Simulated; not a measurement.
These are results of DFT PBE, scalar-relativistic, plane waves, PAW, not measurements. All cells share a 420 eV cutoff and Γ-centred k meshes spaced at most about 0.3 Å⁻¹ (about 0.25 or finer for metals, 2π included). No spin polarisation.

These are static total energies at zero pressure.

Compare these two cells of MgCd₂SeS₂, each relaxed at this level.

A.

```
Mg Cd Se S
1.0
     3.75202    0.00000    0.00000
     0.00000    3.75202    0.00000
     0.00000    0.00000   11.21733
Mg Cd Se S
1 2 1 2
Direct
  0.00000 0.00000 0.00000
  0.50000 0.00000 0.60613
  0.00000 0.50000 0.39387
  0.50000 0.50000 0.00000
  0.50000 0.00000 0.36481
  0.00000 0.50000 0.63519
```

B.

```
Mg Cd Se S
1.0
    -2.35963    2.35963    7.53014
     2.35963   -2.35963    7.53014
     2.35963    2.35963   -7.53014
Mg Cd Se S
1 2 1 2
Cartesian
  0.0000 0.0000 0.0000
  0.0000 0.0000 4.8125
  0.0000 0.0000 10.2478
  0.0000 0.0000 7.5301
  2.3596 0.0000 3.7651
  0.0000 2.3596 3.7651
```

Question: Which is lower in energy, and by how much?

Answer: A is lower, by 0.34 eV/atom. A has space group P-4m2 (No. 115), 26.3 Å³/atom and a gap of 0.70 eV on its mesh; B has space group I4/mmm (No. 139), 28.0 Å³/atom and no gap. Counting S or Se atoms around Cd and Mg (for each partner element, those within 1.25 times its shortest distance or 1.15 times the sum of covalent radii, where it is the nearest in units of that sum or under 1.3; the shortest distance is added where it is long for a bond), A has Mg 4, Cd 5 and B has Mg 4 from 3.3 Å, Cd 5. In A, Mg is surrounded by 4 Se at 2.65 Å; Cd is surrounded by 5 S at 2.67–2.71 Å; Se is surrounded by 4 Mg at 2.65 Å; S has 5 Cd at 2.67–2.71 Å. In B, Mg is surrounded by 4 Se at 3.34 Å; around Cd lie 4 S at 2.58 Å and 1 Se at 2.72 Å; around Se lie 2 Cd at 2.72 Å and 4 Mg at 3.34 Å; S has 4 Cd at 2.58 Å and 4 S at 3.34 Å. Both come from invented guesses.

No dispersion correction is applied, so the spacing and binding between layers, chains or molecules are poorly described (P-4m2), and this can change margins and order among such cells. Kohn–Sham gaps at this level usually fall short of measured ones. The zero gap of I4/mmm may come from the functional, which often closes small gaps. Cells relaxed within their symmetry can be saddle points.
